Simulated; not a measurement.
Rutile SnO₂, relaxed with r2SCAN in a plane-wave code: it is tetragonal, P4_2/mnm (No. 136); a = 4.761 Å, c = 3.200 Å in the conventional setting, 12.09 Å³ an atom. Sn has 6 O at 2.06–2.07 Å; O has 3 Sn at 2.06–2.07 Å. It was then strained (epitaxial in the xy plane), atoms relaxed again within the symmetry left. Unstrained, HSE06 gives 2.841 eV (Γ, 4×4×4 mesh), and the band edges keep their places in every row. The normal direction was relaxed to zero stress. Stress is positive in compression. Non-magnetic throughout; all numbers are computed.

Axes as in this cell:
```yaml
crystal:
  lattice:
    - [4.76057, 0.00000, 0.00000]
    - [0.00000, 4.76057, 0.00000]
    - [0.00000, 0.00000, 3.20008]
  atoms:
    - { symbol: Sn, position: [0.00000, 0.00000, 0.00000] }
    - { symbol: Sn, position: [0.50000, 0.50000, 0.50000] }
    - { symbol: O, position: [0.30588, 0.30588, 0.00000] }
    - { symbol: O, position: [0.19412, 0.80588, 0.50000] }
    - { symbol: O, position: [0.80588, 0.19412, 0.50000] }
    - { symbol: O, position: [0.69412, 0.69412, 0.00000] }
```

```
strain (%)        ε  ΔE_g, HSE06 (eV)  Δσ_xx, r2SCAN (GPa)  Δ(r2SCAN+SOC gap)
      -4.0  -0.0400            +0.445               +14.46             +0.428
      -3.0  -0.0300            +0.331               +10.57             +0.318
      -2.0  -0.0200            +0.218                +6.85             +0.209
      +1.0  +0.0100            -0.106                -3.13             -0.101
      +2.0  +0.0200            -0.203                -5.99             -0.192
      +3.0  +0.0300            -0.291                -8.57             -0.275
      +4.0  +0.0400            -0.367               -10.85             -0.345
```

**Question.** Fit ΔE_g = a x + b x² to these rows by least squares, with x = ε.

**Answer.** The normal equations take Σx² = 5.900e-03, Σx³ = 1.000e-06, Σx⁴ = 7.070e-06, ΣxΔE = -6.062e-02 and Σx²ΔE = 1.562e-04, and give a = -10.28 eV, b = +23.5 eV; the largest residual is 0.007 eV.

**Question.** Fit the change of σ_xx in the same way.

**Answer.** Δσ_xx = -317.9 x + (1121) x² GPa. The slope, 318 GPa, is the biaxial modulus of the film.

**Question.** Predict the withheld row at -1.0 % (x = -0.0100).

**Answer.** ΔE_g ≈ -10.28 × (-0.0100) + (23.5) × (-0.0100)² = +0.105 eV, and Δσ_xx ≈ +3.29 GPa. The runs give +0.107 eV and +3.32 GPa, off by +0.002 eV and +0.03 GPa.

**Question.** Fit the last column too (unstrained value 1.774 eV), and predict it for the withheld row.

**Answer.** Δ = -9.79 x + (25.2) x² eV, which gives +0.100 eV at x = -0.0100; the run gives +0.102 eV. Its slope is 0.95 of HSE06's.

Only the levels marked +SOC include spin-orbit coupling.

The meshes of the hybrids are coarse, so their gaps aren't converged to the digits shown.

Run times: 27 timed runs behind this (inputs of 6 atoms) took 5.5 to 45 s of wall time each (median 11 s), on 2 threads of AMD EPYC 7R13 (Zen 3), plus one NVIDIA H100 GPU for 18 of the runs. Of these: r2SCAN single point (9 runs), 5.5 to 7.6 s each on 2 threads; HSE06 single point (9 runs), 21 to 45 s each on one NVIDIA H100 GPU, with 2 threads. This isn't a like-for-like benchmark. The hosts were shared with other jobs. The program was a development build.
